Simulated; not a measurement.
# HfC (Imm2): a series of runs

The runs below take HfC through relaxation of cell and atoms, single point, with BLYP, PBE, LDA, PBEsol.

Everything below comes from runs of the program. Logs are shortened: lines on timing, memory, paths and dates and some standing lists are left out, and cuts for length are marked.

## 1. The crystal as given

The structure is orthorhombic, space group Imm2 (No. 44). Conventional cell: a = 2.793 Å, b = 4.994 Å, c = 3.695 Å, α = 90.00°, β = 90.00°, γ = 90.00°. Hf (site symmetry mm2) has 2 C at 1.80 Å as nearest neighbours. Around C (site symmetry mm2) lie 2 Hf at 1.80 Å.

The cell was built by a generator and needn't be a form met in nature.

## 2. Relaxation of cell and atoms, BLYP

Contents of input.yaml:

```yaml
crystal:
  lattice:
    - [-1.39667323, 2.49718051, 1.84733673]
    - [1.39667323, -2.49718051, 1.84733673]
    - [1.39667323, 2.49718051, -1.84733673]
  atoms:
    - { symbol: Hf, position: [0.98471183, 0.98471183, 0.0] }
    - { symbol: C, position: [0.67945483, 0.17945483, 0.5] }
hamiltonian:
  xc: blyp
  pseudopotentials: { kind: paw }
kpoints:
  mp_grid: { grid: [12, 12, 12] }
scf:
  occupations: { method: fermi_dirac, width: 0.05 }
output:
  forces: true
  stress: true
  eigenvalues: true
  write_density: true
  write_potential: true
  elf: true
  volumetric_format: npy
relax:
  f_tol: 0.01
  max_steps: 40
  cell: { stress_tol: 0.05 }
```

Potentials or basis: built-in PAW.

The run is started by

```
$ dft run input.yaml --threads 2 --pin off --max-ram 5632MiB --backend cpu --events-out ev --progress --plain --runs-dir out
```

The log of the run:

```text
Warning: RAYON_NUM_THREADS=2 ignored (pool sized by the plan → 2); use --threads N
Engine: dft, x86_64-unknown-linux-gnu
Pseudopotentials: kind: paw
Pseudopotential: Hf, paw, valence charge 26, recommended cutoff 420 eV (normal), Hf.paw
Pseudopotential: C, paw, valence charge 4, recommended cutoff 420 eV (normal), C.paw
Functional definition: BLYP
  parameter beta = 0.0042
  parameter a = 0.04918
  parameter b = 0.132
  parameter c = 0.2533
  parameter d = 0.349
  exchange = b88_x(beta = beta)
  correlation = lyp_c(a = a, b = b, c = c, d = d)
Crystal: 2 atoms, lattice volume = 25.772 Å³
Basis set: ecut = 420 eV, 515 PW (Γ), exchange–correlation on 48×48×48 points (8 copies of the dense FFT grid, shifted against one another)
Bands: 19, of which v1, the nominal top of the filled ones, is band 15 counted from 1 (14 counted from 0)
Symmetry: 4 space group operations
Space group: Imm2 (ITA 44), of the structure as read, at distance tolerance 3.0e-5 Å
k-points: 280 of 1728 (time reversal used)
Non-local potential: Hf, projectors of the file, l = 0: 3, l = 1: 2, l = 2: 2, l = 3: 3
Non-local potential: C, projectors of the file, l = 0: 2, l = 1: 2, l = 2: 1
PAW form: soft (Blöchl's): semilocal exchange-correlation on the pseudo side does not see the compensation charge
PAW frozen core: Hf, regenerated for the run's functional, and the local potential with it (the file was generated under x = pbe(κ = 0.804, μ = 0.2195149727645171), c = pbe(β = 0.06672455060314922))
PAW frozen core: C, regenerated for the run's functional, and the local potential with it (the file was generated under x = pbe(κ = 0.804, μ = 0.2195149727645171), c = pbe(β = 0.06672455060314922))
PAW one-centre angular grid: Hf, 590 points (default); XC on 64 Gauss nodes
PAW one-centre angular grid: C, 110 points (default); XC on 64 Gauss nodes
Initial density: superposition of atomic densities (neutral atoms: chi_scale 0, normalization atom), corrected by the library's trained network
Initial wavefunctions: pseudopotential atomic-orbital guess
Functional: x = b88, c = lyp
SCF iter   1: F=—  HF=-15994.397719 eV  |F-HF|=—  |Δ(HF+E_count)|=         —  Δρ=2.56e-2  dr2=1.90e-1  ethr=1.77e-3  ⟨swp⟩=5.4  Hψ=22461  notcnv=0
preconditioner: auto → none  [insulator: Δε(μ)=0.637 eV  Ē_g=17.795 eV  σ=0.050 eV  W_gap=1.00  n_scr=10 (ndim 8)  ℏωp=38.7 eV  f_vac=0.000  D(μ)=0.00/eV (n_scr^D=0)  ε∞_Penn≈5.7]
SCF iter   2: F=—  HF=-15994.307932 eV  |F-HF|=—  |Δ(HF+E_count)|=   8.98e-2  Δρ=7.00e-3  dr2=1.24e-2  ethr=6.32e-4  ⟨swp⟩=2.0  Hψ=9088  notcnv=0
SCF iter   3: F=—  HF=-15994.304622 eV  |F-HF|=—  |Δ(HF+E_count)|=   3.31e-3  Δρ=1.13e-3  dr2=1.34e-4  ethr=4.13e-5  ⟨swp⟩=2.0  Hψ=7570  notcnv=0
SCF iter   4: F=—  HF=-15994.304654 eV  |F-HF|=—  |Δ(HF+E_count)|=   3.24e-5  Δρ=4.63e-4  dr2=2.66e-5  ethr=4.47e-7  ⟨swp⟩=2.0  Hψ=9520  notcnv=0
SCF iter   5: F=—  HF=-15994.304647 eV  |F-HF|=—  |Δ(HF+E_count)|=   6.63e-6  Δρ=1.05e-4  dr2=1.15e-6  ethr=8.87e-8  ⟨swp⟩=2.0  Hψ=9520  notcnv=0
SCF iter   6: F=-15994.304649 eV  HF=-15994.304649 eV  |F-HF|=8.24e-8  |Δ(HF+E_count)|=   1.56e-6  Δρ=2.60e-5  dr2=8.18e-8  ethr=3.33e-10  ⟨swp⟩=10.0  Hψ=46146  notcnv=0
SCF 1 converged in 6 iterations: F = -15994.304649 eV  dr2 = 8.18e-8
[... 136 lines left out ...]
SCF iter   8: F=-15998.613954 eV  HF=-15998.613954 eV  |F-HF|=3.64e-12  |Δ(HF+E_count)|=  3.64e-12  Δρ=4.62e-10  dr2=3.00e-17  ethr=1.00e-12  ⟨swp⟩=2.9  Hψ=17637  notcnv=0
SCF 11 converged in 8 iterations: F = -15998.613954 eV  dr2 = 3.00e-17
relax step  11: F+E_penalty+E_count = -15998.61395416 eV  Δ(F+E_penalty+E_count) = -9.791e-5 eV  max|allowed force component| = 6.695e-5 eV/Å  Δτ_max = 0.0000 Å  P = -0.001 GPa  Ω = 25.957 Å³  stress off target by 1.04e-2 GPa  SCF on the basis re-selected at this cell (its energy is not comparable with the rows above)  (8 SCF iters)
basis re-selected at this cell: Δ(F+E_penalty+E_count) = -9.791e-5 eV, ΔP = -0.000 GPa vs the last step (what re-selecting the basis moved, of the pressure what is left beyond the Pulay correction that the steps carried, after the strain that the cell walked since its last selection, with what the two solves' SCF thresholds leave and, on support functions, any second-order correction that the steps lacked; it is no measure of the basis error at this ecutwfc). This SCF's stress stands 1.04e-2 GPa from its target on what of the cell is left free (relax.cell.stress_tol is 5.00e-2 GPa) and its largest allowed force component is 6.70e-5 eV/Å (relax.f_tol is 1.00e-2 eV/Å): within both
SCF converged after 8 iterations
Free energy (F): -15998.613954 eV
Harris-Foulkes:  -15998.613954 eV  (|F-HF|=3.64e-12)
Internal energy: -15998.611864 eV  (E = F + TS)
E sigma→0 (E₀):  -15998.612909 eV
Entropy (-TS):   -0.002090 eV (-1.045 meV/atom)
Fermi energy:    19.952429 eV
--- Per-component energies (eV) ---
  E_band       = 100.180128
  E_kinetic    = 510.939247
  E_local      = -5075.072983  (includes V_loc(G=0)·N_el)
  E_nonlocal   = -1217.829847
  E_hartree    = 2391.132438
  E_xc         = -344.957903
  E_vxc        = -320.301752  (∫ρ·V_xc dr)
  E_paw        = -7055.511856  (= ΣΔE_a)
  E_vpaw       = 1420.180579  (= ΣTr[D̂ρ^β])
  E_aug_tail   = 0.000006  (compensation charges beyond the density's cutoff)
  E_ewald      = -5207.394253
  E_core_change = 0.083287  (= ΣΔE_core)
  E_smearing   = -0.002090  (= −TS)
  E_closure    = -0.000000  (closes the sum)
  Σ components = -15998.613954   (vs F -15998.613954, Δ=0.00e0)
--- Forces (eV/Å), atoms counted from 1 ---
  atom   1  Hf     0.00000000     0.00000000    -0.00006702
  atom   2  C      0.00000000     0.00000000     0.00006689
  max |Σ_I F_I| component: 1.31e-7 eV/Å
--- Stress (GPa, compression-positive) ---
        0.010439       0.000000      -0.000000
        0.000000      -0.003648      -0.000000
       -0.000000      -0.000000      -0.008356
  P = ⅓ Tr σ = -0.0005 GPa (-0.005 kbar)
--- Band table (eV; the first three rows and the last of 280) ---
  k-point 0: bands = ["-41.5360", "-9.9970", "-9.9970", "-9.9970", "7.8560", "8.5664", "8.5785", "8.5785", "8.5785", "8.6467", "8.6467", "8.6467", "20.8974", "20.8976", "20.8978", "21.2550", "21.2552", "21.2557", "23.1145"]
  k-point 1: bands = ["-41.5338", "-10.0382", "-10.0011", "-10.0011", "8.0089", "8.5686", "8.5821", "8.5821", "8.5877", "8.6434", "8.6434", "8.6468", "19.8542", "20.1424", "20.1427", "21.5576", "21.5580", "21.8989", "23.9037"]
  k-point 2: bands = ["-41.5276", "-10.1491", "-10.0121", "-10.0121", "8.3688", "8.5750", "8.5918", "8.5918", "8.6346", "8.6346", "8.6472", "8.6926", "18.4455", "19.1066", "19.1068", "22.0661", "22.0665", "22.3880", "25.4111"]
  k-point 279: bands = ["-41.4911", "-10.5086", "-10.1984", "-10.1983", "8.5980", "8.5985", "8.5985", "8.6164", "8.6274", "8.6274", "8.6275", "9.6350", "17.4120", "18.3517", "19.8170", "19.8175", "24.8839", "26.1719", "26.1719"]
--- Relaxed structure (9 steps of the walk, 9 accepted, 2 SCFs on fresh bases) ---
  F+E_penalty+E_count = -15998.61395416 eV   max|allowed force component| = 6.695e-5 eV/Å   (the final SCF, on the basis selected at the relaxed cell)
  cell:  # Å, volume = 25.9565 Å³
    - [-1.661664709945344, 2.3500446809699533, 1.66175551061992]
    - [1.661664709945344, -2.3500446809699533, 1.66175551061992]
    - [1.661664709945344, 2.3500446809699533, -1.66175551061992]
  atoms:
    - { symbol: Hf, position: [1.0820850443380885, 1.0820850443380885, 0.0] }
    - { symbol: C, position: [0.5820816156619113, 0.08208161566191156, 0.4999999999999999] }
```

rho_z.tsv:

```text
# z_ang	rho[e/angstrom^3]
# format = dft-planar-average/11
# lattice	-1.661664710	2.350044681	1.661755511
# lattice	1.661664710	-2.350044681	1.661755511
# lattice	1.661664710	2.350044681	-1.661755511
# sites	2
# site	72	0.000000000	0.000000000	3.596321571
# site	6	0.000000000	2.350044681	0.272799154
0.000000	2.850454e0
0.138477	2.710325e0
0.276954	2.334278e0
0.415430	1.833674e0
0.553907	1.335809e0
0.692384	9.344625e-1
[... 16 lines left out ...]
3.046489	2.334278e0
3.184966	2.710325e0
```

It took 1.7 min on 2 threads of Intel Xeon at 2.70GHz, shared host; peak memory 0.51 GiB.

Results:

```
Free energy                            : -15998.6140 eV
Relaxed volume                         : 12.98 Å³/atom
Relaxed cell                           : a = 3.323 Å, b = 3.323 Å, c = 3.323 Å, α = 120.00°, β = 90.00°, γ = 120.00°
Space group after relaxing (to 0.05 Å) : Fm-3m (No. 225)
Energy gained by relaxing              : 2154.7 meV/atom
Ionic steps                            : 11
Pressure after relaxing                : 0.0 GPa
Band gap on the k mesh                 : none (metal or under the smearing width)
```

The path:
```csv
step,energy change (eV),largest force (eV/Å),volume (Å³)
1,0.0000,11.4549,25.77
2,-2.2704,5.3347,26.83
3,-3.3816,2.9334,26.49
4,-4.0242,1.6597,25.54
5,-4.2856,0.0081,26.13
6,-4.2881,0.0005,25.90
7,-4.2881,0.0000,25.89
8,-4.3084,0.0000,25.89
9,-4.3092,0.0016,25.95
10,-4.3092,0.0001,25.96
11,-4.3093,0.0001,25.96
```

Final structure:
```
Hf C
1.0
    -1.66166    2.35004    1.66176
     1.66166   -2.35004    1.66176
     1.66166    2.35004   -1.66176
Hf C
1 1
Direct
  0.08209 0.08209 0.00000
  0.58208 0.08208 0.50000
```

Levels at points of the mesh, in eV from the Fermi level:
```
              k point  band 12  band 13  band 14  band 15  band 16  band 17  band 18  band 19
   (0.00, 0.00, 0.00)   -11.31     0.95     0.95     0.95     1.30     1.30     1.30     3.16
  (0.00, 0.00, -0.50)    -8.51    -5.92    -2.96    -2.95     4.92     4.92     5.40     6.73
  (0.00, -0.50, 0.00)   -10.32    -2.54    -1.60    -0.14    -0.14     4.93     6.22     6.22
 (0.00, -0.50, -0.50)    -8.51    -5.92    -2.95    -2.95     4.92     4.92     5.40     6.73
(-0.50, -0.50, -0.50)   -10.32    -2.54    -1.60    -0.14    -0.13     4.93     6.22     6.22
```

Caveat: the plane-wave basis is chosen anew once the cell has moved, so the energies of steps on either side of that aren't comparable; the PAW data sets come from PBE, with cores solved anew for the run's functional, which leaves a small shift of forces and pressure.

## 3. Single point, PBE

Edit input.yaml of step 2 so:

```diff
@@ -9,3 +9,3 @@
 hamiltonian:
-  xc: blyp
+  xc: pbe
   pseudopotentials: { kind: paw }
@@ -14,3 +14,3 @@
 scf:
-  occupations: { method: fermi_dirac, width: 0.05 }
+  occupations: { method: gaussian, width: 0.012 }
 output:
@@ -23,5 +23 @@
   volumetric_format: npy
-relax:
-  f_tol: 0.01
-  max_steps: 40
-  cell: { stress_tol: 0.05 }
```

Potentials or basis: built-in PAW.

The run is started by

```
$ dft run input.yaml --threads 2 --pin off --max-ram 5632MiB --backend cpu --events-out ev --progress --plain --runs-dir out
```

Run time: 9.2 s. Hardware: 2 threads of Intel Xeon at 2.70GHz, shared host; peak memory 0.47 GiB.

The run converged. Its results:

- Free energy: -15969.7669 eV
- Pressure: 66.7 GPa
- Largest force: 11.484 eV/Å
- Band gap on the k mesh: 0.38 eV, indirect (least direct gap 0.87 eV)

Forces on the atoms (eV/Å):
```
Hf    0.000   0.000  11.484
C     0.000   0.000 -11.484
```

Stress tensor (GPa, compression positive):
```
167.10   0.00   0.00
  0.00 -23.75   0.00
  0.00   0.00  56.88
```

Levels at points of the mesh, in eV from the valence-band top:
| k point | band 13 | band 14 | band 15 | band 16 | band 17 | band 18 |
| --- | --- | --- | --- | --- | --- | --- |
| (0.00, 0.00, 0.00) | -4.18 | -3.16 | -1.30 | 1.94 | 3.82 | 5.08 |
| (0.00, 0.00, -0.50) | -5.68 | -2.57 | -2.41 | 3.25 | 4.72 | 5.01 |
| (0.00, -0.50, 0.00) | -4.05 | -1.66 | -0.09 | 2.09 | 4.10 | 5.22 |
| (0.00, -0.50, -0.50) | -5.80 | -3.96 | -1.91 | 3.03 | 4.50 | 5.52 |
| (-0.50, -0.50, -0.50) | -5.14 | -3.32 | -0.82 | 3.18 | 5.62 | 6.70 |

Caveat: the pressure on the cell as given is tens of GPa; the pressure holds a Pulay correction of +0.4 GPa for the finite cutoff; spin-orbit coupling is left out, which moves the levels of the heavy elements; forces of over 1 eV/Å show positions far from the minimum, so gaps and moduli don't describe the material at rest.

(Continued in part 2 of 2.)
